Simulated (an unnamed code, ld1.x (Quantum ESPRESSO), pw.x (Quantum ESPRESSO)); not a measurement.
**From atom to crystal: PAW potential for zinc (Zn)**

```json
{"Element": "zinc (Zn)", "Generator": "ld1.x (Quantum ESPRESSO) 7.5", "Type": "PAW", "Functional": "PBE", "Relativity": "scalar-relativistic", "Frozen core": "[Ne]", "Valence charge": "20", "Reference configuration": "3s2 3p6 3d10 4s2 4p0", "Partial waves": "3s (bound): rcut 0.90, rcutus 1.10 bohr; 4s (bound): rcut 0.90, rcutus 1.10 bohr; 3p (bound): rcut 1.20, rcutus 1.55 bohr; 4p (bound, empty): rcut 1.20, rcutus 1.55 bohr; 3d (bound): rcut 1.25, rcutus 1.65 bohr; 3d channel at -0.4 Ry: rcut 1.25, rcutus 1.65 bohr; 4f channel at -0.1 Ry: rcut 0.95, rcutus 1.15 bohr", "Local potential": "all-electron potential smoothed inside 1.15 bohr (lloc = -2)", "Core correction": "Bessel-smoothed model core inside 0.60 bohr", "Augmentation charge": "BG, radius 0.85 bohr"}
```

Crystal test: fcc Zn in pw.x 7.5, no spin, 14³ k-points, Fermi–Dirac smearing 0.01 Ry, cutoffs 120/900 Ry. The lattice is a test structure that the element need not adopt, and mesh and smearing are coarse.

pw.x input:

```
&control
  calculation='scf', prefix='x', pseudo_dir='./', outdir='./tmp', tstress=.true., disk_io='low'
/
&system
  ibrav=0, nat=1, ntyp=1, ecutwfc=120, ecutrho=900, nbnd=18,
  occupations='smearing', smearing='fd', degauss=0.01
/
&electrons
  conv_thr=1e-09, mixing_beta=0.4, electron_maxstep=70
/
ATOMIC_SPECIES
Zn 1.0 Zn.UPF
CELL_PARAMETERS angstrom
  0.00000000 1.96786132 1.96786132
  1.96786132 0.00000000 1.96786132
  1.96786132 1.96786132 0.00000000
ATOMIC_POSITIONS crystal
Zn 0.0000 0.0000 0.0000
K_POINTS automatic
14 14 14 0 0 0
```

```bash
pw.x < Zn.scf.in > Zn.scf.out
```

Task: How does the run end?

Result: Failed (c_bands: too many bands are not converged).  The log shows:

```
     [... 42 repeated lines left out ...]
     negative rho (up, down):  1.597E+03 0.000E+00
     total energy              = -225690.42167494 Ry
     estimated scf accuracy    <   93902.22733220 Ry
     iteration #  2     ecut=   120.00 Ry     beta= 0.40
     [... 95 repeated lines left out ...]
     negative rho (up, down):  3.008E+03 0.000E+00
     total energy              = -514117.65091920 Ry
     estimated scf accuracy    <   43947.88756866 Ry
     iteration #  3     ecut=   120.00 Ry     beta= 0.40
     [... 31 repeated lines left out ...]
     negative rho (up, down):  3.464E+03 0.000E+00
     total energy              = -500542.69304475 Ry
     estimated scf accuracy    <    1264.42489410 Ry
     iteration #  4     ecut=   120.00 Ry     beta= 0.40
     [... 4 repeated lines left out ...]
     negative rho (up, down):  3.837E+03 0.000E+00
     total energy              = -491338.59907589 Ry
     estimated scf accuracy    <       0.53566272 Ry
     [... 3 iterations left out ...]
     iteration #  8     ecut=   120.00 Ry     beta= 0.40
     [... 93 repeated lines left out ...]
     negative rho (up, down):  4.356E+03 0.000E+00
     total energy              = -485880.55016355 Ry
     estimated scf accuracy    <       0.04670402 Ry
     iteration #  9     ecut=   120.00 Ry     beta= 0.40
     [... 88 repeated lines left out ...]
     negative rho (up, down):  4.388E+03 0.000E+00
     total energy              = -485764.44507878 Ry
     estimated scf accuracy    <       0.03202681 Ry
     iteration # 10     ecut=   120.00 Ry     beta= 0.40
     [... 87 repeated lines left out ...]
     negative rho (up, down):  4.407E+03 0.000E+00
     total energy              = -485706.76795896 Ry
     estimated scf accuracy    <       0.00737603 Ry
     iteration # 11     ecut=   120.00 Ry     beta= 0.40
     [... 3 repeated lines left out ...]
     Error in routine c_bands (1):
     too many bands are not converged
```
